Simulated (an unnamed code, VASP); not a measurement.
## One calculation of Mn, two programs

```xyz
2
Lattice="3.6155 0.0000 0.0000 -1.8078 3.1311 0.0000 0.0000 0.0000 2.3528" Properties=species:S:1:pos:R:3 pbc="T T T"
Mn    0.0000    2.0874    0.0000
Mn    1.8078    1.0437    0.0000
```

Alike in both runs: task relaxation of cell and atoms; functional PBEsol; k mesh 18 × 18 × 24; occupations gaussian, width 0.1 eV; no spin polarisation.

```csv
,VASP,unnamed code
version,VASP 6.6.1,unnamed code
potentials or method,"VASP PAW PBE potentials, release 64 (Mn_pv)","scalar-relativistic, plane waves, PAW"
plane-wave cutoff (eV),600,420
valence electrons in the cell,26,30
```

|  | VASP | unnamed code | unnamed code less VASP |
| --- | --- | --- | --- |
| gap on the k mesh at the Fermi level, each at its own relaxed structure (eV) | none | none | - |
| relaxed volume (Å³/atom) | 13.37 | 13.32 | -0.052 |
| relaxed cell length with the largest relative difference (Å) | 3.620 | 3.608 | -0.0120 |

A gap of «none» marks a metal or a gap that the smearing closes. The two sets of potentials don't hold the same shells in valence.

Caveats: the PAW data sets were made with another functional, which shifts forces and pressure a little (VASP); the run has no spin polarisation. Spin polarisation is off, so any magnetic state and its effect on volume and gap are missing.
